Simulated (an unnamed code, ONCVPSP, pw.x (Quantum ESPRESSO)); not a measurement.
## Equation-of-state test of one ONCV potential (tantalum (Ta))

```json
{"Element": "Ta (Z = 73)", "Generator": "ONCVPSP 4.0.1", "Type": "optimised norm-conserving Vanderbilt (ONCV)", "Functional": "PBE", "Relativity": "scalar-relativistic", "Frozen core": "[Kr] 4d10 4f14", "Valence charge": "13", "Reference configuration": "5s2 5p6 5d3 6s2", "Partial waves": "5s+6s: rc 1.80 bohr, ncon 3, nbas 8, qcut 6.4 1/bohr, 2 projectors; 5p: rc 2.00 bohr, ncon 3, nbas 7, qcut 7.1 1/bohr, 1 projector; 5d: rc 2.90 bohr, ncon 4, nbas 9, qcut 6 1/bohr, 2 projectors, debl 3 Ha; f scattering state at 0.04 Ha: rc 2.90 bohr, ncon 4, nbas 7, qcut 3 1/bohr, 2 projectors, debl 0.8 Ha", "Local potential": "polynomial inside 1.65 bohr (lpopt 5, dvloc0 -1 Ha)", "Core correction": "Teter function, fcfact 2.25, rcfact 1.55"}
```

Crystal test: sc Ta in pw.x 7.5, no spin, 12³ k-points, Fermi–Dirac smearing 0.01 Ry, cutoffs 50/200 Ry. The reference is all-electron LAPW (unnamed code) with the same functional, mesh and smearing; V0 and B0 come from Birch–Murnaghan fits to the pressures at five volumes. Errors are pseudo minus all-electron; Δ is the rms difference of the E(V) curves that follow from these fits, minima aligned, over ±6 % about the mean V0. Mesh and smearing are coarse, so the numbers serve the comparison and aren't converged zero-temperature values; the lattice is a test structure that the element need not adopt.

All-electron: a0 = 2.742 Å (V0 = 20.63 Å³/atom), B0 = 143.1 GPa.

How far does the potential miss the all-electron equation of state?

mean pressure error (GPa): -0.76; a0 (Å): 2.738; a0 error (%): -0.17; B0 error (%): +1.9; Δ (meV/atom): 3.4. The largest radius (2.90 bohr) exceeds half the bond length (2.58 bohr), so the spheres overlap, which is one possible source of error among others.

```
V (Å³/atom)  P all-electron (GPa)  P pseudo (GPa)
     19.357                 10.29            9.52
     19.867                  5.78            5.01
     20.376                  1.79            1.03
     20.885                 -1.75           -2.50
     21.395                 -4.87           -5.62
```

At the middle volume, how do free energy and pressure move when the wave cutoff is lowered (ecutrho kept at four times it)?

```tsv
cutoff (Ry)	shift of F (meV/atom)	shift of P (GPa)
22	+604.8	-20.62
30	+58.4	-2.37
40	+2.6	-0.13
```

The run at the middle volume (84 k-points, 8 iterations) took about 6.6 s on one core of a shared host (Intel(R) Xeon(R) 6975P-C, 192 threads, 378 GiB, load 48).
